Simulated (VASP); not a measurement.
# Settings for MgO: core levels, initial state

MgO, Fm-3m (no. 225), 2 atoms in the cell. LDA, core levels, initial state; PAW potentials Mg, O (LDA set). VASP 6.6.1.

Wanted: core level below the reference within 0.02 eV.

POSCAR:
```
MgO
1.0
    0.0000000000      2.0970013927      2.0970013927
    2.0970013927      0.0000000000      2.0970013927
    2.0970013927      2.0970013927      0.0000000000
Mg O
1 1
Direct
    0.0000000000      0.0000000000      0.0000000000
    0.5000000000      0.5000000000      0.5000000000
```

The series start from ENCUT (eV): 600; k mesh: 7 × 7 × 7; EDIFF (eV): 1e-7; PREC: Accurate; LREAL: no; ALGO: Normal. Each series keeps the choices made before it, and each single choice may use up half of a tolerance.

## ENCUT (eV)

| ENCUT (eV) | Core level below the reference, largest deviation (eV) | SCF iterations | Time (s) |
|---|---|---|---|
| 400 | 0.149 | 12 | 2.4 |
| 500 | 0.025 | 12 | 3.4 |
| 600 | 0.008 | 12 | 3.0 |
| 700 | 0.005 | 12 | 5.0 |
| 800 | 0.004 | 12 | 5.1 |
| 1000 (reference) | 0.000 | 12 | 5.7 |

Chosen: 600, the loosest value from which every tighter one stays within half of the tolerance.

## k mesh

| k mesh | Core level below the reference, largest deviation (eV) | SCF iterations | Time (s) |
|---|---|---|---|
| 3 × 3 × 3 | 0.138 | 12 | 1.8 |
| 4 × 4 × 4 | 0.026 | 12 | 2.2 |
| 6 × 6 × 6 | 0.002 | 12 | 2.8 |
| 7 × 7 × 7 | 0.001 | 12 | 3.0 |
| 9 × 9 × 9 | 0.000 | 12 | 4.5 |
| 10 × 10 × 10 (reference) | 0.000 | 12 | 5.6 |

Chosen: 6 × 6 × 6.

## EDIFF (eV)

| EDIFF (eV) | Core level below the reference, largest deviation (eV) | SCF iterations | Time (s) |
|---|---|---|---|
| 0.0001 | 0.006 | 10 | 2.5 |
| 1e-5 | 0.002 | 11 | 2.4 |
| 1e-6 | 0.002 | 11 | 2.8 |
| 1e-7 | 0.001 | 12 | 2.8 |
| 1e-8 (reference) | 0.000 | 13 | 3.0 |

Chosen: 0.0001.

## PREC

| PREC | Core level below the reference, largest deviation (eV) | SCF iterations | Time (s) |
|---|---|---|---|
| Accurate | 0.000 | 10 | 2.5 |
| Normal | 0.000 | 10 | 1.3 |

Chosen: Accurate; Normal would be accurate enough too and is faster here.

## LREAL

| LREAL | Core level below the reference, largest deviation (eV) | SCF iterations | Time (s) |
|---|---|---|---|
| no | 0.000 | 10 | 2.5 |
| Auto | 0.001 | 10 | 3.3 |

Chosen: no; no other choice that stays within half of the tolerance saves 30 % of the time.

## ALGO

| ALGO | Core level below the reference, largest deviation (eV) | SCF iterations | Time (s) |
|---|---|---|---|
| Normal | 0.000 | 10 | 2.5 |
| Fast | 0.026 | 11 | 2.9 |
| All | 0.005 | 11 | 2.5 |

Chosen: Normal.

All of these runs have EDIFF = 0.0001, as chosen above, so part of the differences may be unfinished self-consistency or another electronic state.

## All choices together

| Input | Core level below the reference, largest deviation (eV) | Time (s) |
|---|---|---|
| defaults, on a 6 × 6 × 6 mesh (naive) | 0.207 | 0.9 |
| chosen settings | 0.011 | 2.5 |
| reference settings throughout | 0.000 | 12 |

The tolerance is met.

Values of the reference run: Core level below the reference: 1244, 498.8 eV below the valence top.

## The input

INCAR:
```
  GGA = CA
  PREC = Accurate
  ENCUT = 600
  EDIFF = 1E-4
  LREAL = F
  LASPH = T
  ALGO = Normal
  NELM = 120
  LWAVE = F
  LCHARG = F
  ISMEAR = 0
  SIGMA = 0.02
  ICORELEVEL = 1
  KPAR = 2
```

KPOINTS:
```
Automatic mesh
0
Gamma
  6 6 6
  0 0 0
```

Commands:
```
cat potpaw_LDA.64/Mg/POTCAR potpaw_LDA.64/O/POTCAR > POTCAR
mpirun -np 2 vasp_std > vasp.out
```

Limits: Levels are depths of Mg 1s, O 1s below the valence top; at EDIFF = 0.0001 ALGO = Fast ends 1.3 times the tolerance away, so this threshold isn't safe for every algorithm.

The chosen input took VASP 6.6.1 2.5 s on 2 cores (AMD EPYC 7R13 (Zen 3)), a shared host.

## An input that fails: threshold far too loose

It runs to its end, but against the unchanged starting input it is off by 0.048 eV in the core level below the reference.

Changes against the starting input:
```
- EDIFF = 1e-07
+ EDIFF = 0.01
```
